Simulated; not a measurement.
All numbers below come from an electronic-structure code, DFT PBE, scalar-relativistic, plane waves, PAW. Cutoff 420 eV, Γ-centred meshes of about 0.25 Å⁻¹ or finer for metals and 0.3 Å⁻¹ for insulators (2π included), Gaussian smearing. No spin polarisation.

Temperature and zero-point effects are left out.

Two relaxed structures of Ti₂Ge₅Ru:

A.

```yaml
crystal:
  lattice:
    - [9.37920, 0.00000, 0.00000]
    - [0.00000, 9.37920, 0.00000]
    - [0.00000, 0.00000, 2.96124]
  atoms:
    - { symbol: Ti, position: [0.68100, 0.81900, 0.50000] }
    - { symbol: Ti, position: [0.81900, 0.31900, 0.50000] }
    - { symbol: Ti, position: [0.31900, 0.18099, 0.50000] }
    - { symbol: Ti, position: [0.18099, 0.68100, 0.50000] }
    - { symbol: Ge, position: [0.21550, 0.93221, 0.00000] }
    - { symbol: Ge, position: [0.78450, 0.06779, 0.00000] }
    - { symbol: Ge, position: [0.93221, 0.78450, 0.00000] }
    - { symbol: Ge, position: [0.06779, 0.21550, 0.00000] }
    - { symbol: Ge, position: [0.71550, 0.56779, 0.00000] }
    - { symbol: Ge, position: [0.28450, 0.43221, 0.00000] }
    - { symbol: Ge, position: [0.43221, 0.71550, 0.00000] }
    - { symbol: Ge, position: [0.56779, 0.28450, 0.00000] }
    - { symbol: Ge, position: [0.00000, 0.50000, 0.00000] }
    - { symbol: Ge, position: [0.50000, 0.00000, 0.00000] }
    - { symbol: Ru, position: [0.00000, 0.00000, 0.50000] }
    - { symbol: Ru, position: [0.50000, 0.50000, 0.50000] }
```

B.

```yaml
crystal:
  lattice:
    - [4.18759, 0.00000, 0.00000]
    - [0.00000, 4.18759, 0.00000]
    - [0.00000, 0.00000, 7.33796]
  atoms:
    - { symbol: Ti, position: [0.00000, 0.00000, 0.00000] }
    - { symbol: Ti, position: [0.00000, 0.00000, 0.50000] }
    - { symbol: Ge, position: [0.00000, 0.50000, 0.77094] }
    - { symbol: Ge, position: [0.50000, 0.00000, 0.77094] }
    - { symbol: Ge, position: [0.00000, 0.50000, 0.22906] }
    - { symbol: Ge, position: [0.50000, 0.00000, 0.22906] }
    - { symbol: Ge, position: [0.50000, 0.50000, 0.50000] }
    - { symbol: Ru, position: [0.50000, 0.50000, 0.00000] }
```

**Question.** Which would you expect to be lower, and how large is the difference?

**Answer.** A is lower, by 24 meV/atom. A has space group P4/mbm (No. 127), 16.3 Å³/atom and no gap on its mesh; B has space group P4/mmm (No. 123), 16.1 Å³/atom and no gap. Counting Ge atoms around Ru and Ti (those within 1.25 times the shortest such distance or 1.15 times the sum of covalent radii, 1.27 where that leaves under three; a slash parts the counts of unlike sites), A has Ti 10, Ru 8 and B has Ti 8/12, Ru 8. Both come from trial cells of a structure search.

The k mesh leaves some 4 meV/atom of noise in the energy of each metallic cell. Trial moments fell under 0.15 μB along the way in P4/mmm; another start might hold them. Cells relaxed within their symmetry can be saddle points.

Wall times, where recorded: PBE single point (8 atoms), 77 s; PBE cell relaxation (2 runs, 8 to 16 atoms), 4 to 13 min each. They ran on one thread of Intel Xeon at 2.5 GHz (Skylake/Cascade Lake). Launch command: `dft run input.yaml --threads 1 --pin off --max-ram 2560MiB --backend cpu --events-out ev --progress --plain --runs-dir out`. Each time covers all that its run computed. The hosts were shared, and the program was a development build.
